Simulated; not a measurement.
## LaSe (CsCl-type structure)

Method: PBEsol, scalar-relativistic; no spin polarisation; PAW, 420 eV, 8×8×8 k-mesh, Gaussian smearing of 0.05 eV. The datasets are the program's generated set soft_2.

```yaml
crystal:
  lattice:
    - [3.65049, 0.00000, 0.00000]
    - [0.00000, 3.65049, 0.00000]
    - [0.00000, 0.00000, 3.65049]
  atoms:
    - { symbol: La, position: [0.00000, 0.00000, 0.00000] }
    - { symbol: Se, position: [0.50000, 0.50000, 0.50000] }
```

This is a trial structure; measured cells of the compound in the Crystallography Open Database are in space group Fm-3m (rock salt).

The cell is relaxed to zero pressure at this level.

The cell has space group Pm-3m (read at 0.01 Å). In it the stress is -0.01, -0.01, -0.01, 0.00, 0.00, 0.00 GPa and the largest force component 0.000 eV/Å. Each change below starts from this cell, without further relaxation. Stress is in GPa, positive in compression, in the order xx, yy, zz, yz, xz, xy; energies are counted from the cell above and are free energies with the smearing's entropy, which match forces and stress in a metal.

What happens when atom 2 (Se) is moved by 0.05 Å along y?

The energy changes by 4.5 meV per cell, and the force on it along the shift is -0.179 eV/Å (−F/u = 3.57 eV/Å²). Stress: 0.06, 0.03, 0.06, 0.00, 0.00, 0.00.
| atom | Fx (eV/Å) | Fy | Fz |
| --- | --- | --- | --- |
| La1 | 0.000 | 0.179 | 0.000 |
| Se2 | 0.000 | -0.179 | 0.000 |
In a harmonic crystal the energy would rise by −½F·u = ½ × 3.57 × 0.05² eV = 4.5 meV, which matches.

A single strain component, atoms carried along, gave the stress 0.54, 0.54, 1.30, 0.00, 0.00, 0.00. Which component, and about how large?

An engineering strain of -1 % in zz; the energy changes by 1.9 meV per cell.

Scalar-relativistic only: spin–orbit splittings of the heavy atoms' levels are missing. The cell is a metal with an odd number of electrons, and spin polarisation wasn't tried.

Time and hardware: 3 timed runs behind this (PBEsol single point; inputs of 2 atoms) needed 2.1 to 3.3 s of wall time each, on 4 threads (processor not recorded). The program was a development build.
